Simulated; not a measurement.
This Si₅P₃ structure is the end of a relaxation. The cell was found from a proposed guess, not taken from experiment.

All numbers below come from DFT PBE, scalar-relativistic, plane waves, PAW. Cutoff 420 eV, Γ-centred mesh, Gaussian smearing, no spin polarisation.

```yaml
crystal:
  lattice:
    - [5.35576, 0.00000, 0.00000]
    - [0.00000, 5.35576, 0.00000]
    - [0.00000, 0.00000, 5.35576]
  atoms:
    - { symbol: Si, position: [0.00000, 0.00000, 0.00000] }
    - { symbol: Si, position: [0.74661, 0.25339, 0.74661] }
    - { symbol: Si, position: [0.25339, 0.74661, 0.74661] }
    - { symbol: Si, position: [0.74661, 0.74661, 0.25339] }
    - { symbol: Si, position: [0.25339, 0.25339, 0.25339] }
    - { symbol: P, position: [0.50000, 0.50000, 0.00000] }
    - { symbol: P, position: [0.50000, 0.00000, 0.50000] }
    - { symbol: P, position: [0.00000, 0.50000, 0.50000] }
```

The zero of energy is the elements' standard structures at the same level; no fitted shifts are applied. The references include black phosphorus.

Task: What space group does it have?

Result: P-43m (No. 215), with Si and P ordered on diamond sites. Conventional cell: a = 5.356 Å. Around Si on a site of symmetry -43m lie 4 Si at 2.35 Å; around Si on a site of symmetry 3m lie 3 P at 2.31 Å and 1 Si at 2.35 Å; P is surrounded by 4 Si at 2.31 Å.

Task: How far does it lie from the elements in energy?

Result: +0.14 eV/atom. The separate elements lie lower, so it is unstable against them.

Task: Is it a metal?

Result: Yes, bands cross the Fermi level on the 6×6×6 mesh.

The last run used a 6×6×6 mesh for its 8-atom cell and Gaussian smearing of 0.10 eV. An odd number of electrons in the primitive cell allows no gap without spin; a larger cell or a magnetic state could open one. The cell is a metal run without spin; a magnetic state may lie lower. The reference form of P is held partly by dispersion forces, which this level lacks. Symmetry constrained the relaxation, so the result can be a saddle point. Another cell of the same search, in P-3m1, lies 219 meV/atom lower, so this cell isn't the stable form at this level.

Timing: 3 of the runs behind this (PBE cell relaxation; inputs of 8 to 16 atoms) took 15 s to 6.4 min of wall time each, on one thread of Intel Xeon at 2.5 GHz (Skylake/Cascade Lake). Launch command: `dft run input.yaml --threads 1 --pin off --max-ram 2560MiB --backend cpu --events-out ev --progress --plain --runs-dir out`. The hosts were shared, and the program was a development build.
